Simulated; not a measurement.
## Kick test of a cell of GeMo

It was reached by relaxing an invented guess, and it needn't be the stable form of this composition.

Level of theory: DFT PBE, scalar-relativistic, plane waves, PAW. Cutoff 420 eV; k points 18×18×6 on the computed 4-atom cell (Γ-centred); Gaussian smearing, width 0.10 eV; no spin polarisation.

The cell below (4 atoms, space group P6_3/mmc (No. 194)) is relaxed within its symmetry.

```
Ge Mo
1.0
     3.19660    0.00000    0.00000
    -1.59830    2.76834    0.00000
     0.00000    0.00000    7.25646
Ge Mo
2 2
Cartesian
  0.0000 1.8456 1.8141
  1.5983 0.9228 5.4423
  0.0000 0.0000 0.0000
  0.0000 0.0000 3.6282
```

For the test a repeat of it with 8 atoms (edges 3.20, 3.20, 14.51 Å) was strained at random (σ = 1.5 % a component), the atoms were moved at random (σ = 0.05 Å), and all was relaxed again on a coarse 6×6×2 mesh (in the run’s order of axes) with 0.20 eV smearing, with no symmetry imposed.

Task: What happens?

Result: It returns, within 1 meV/atom of the unmoved cell on that mesh and with the same symmetry when read at 0.1 Å. No instability shows in this cell; modes of other wave vectors, which need another repeat, aren't tested.

Wall times, where recorded: PBE single point (8 atoms), 2.4 s; PBE cell relaxation (2 runs, 4 to 8 atoms), 29 to 56 s each. They ran on one thread of AMD EPYC 9R45 (Zen 5). The times give a sense of scale, and aren't a controlled comparison. The hosts were shared, so the times are rough. The program was a development build.
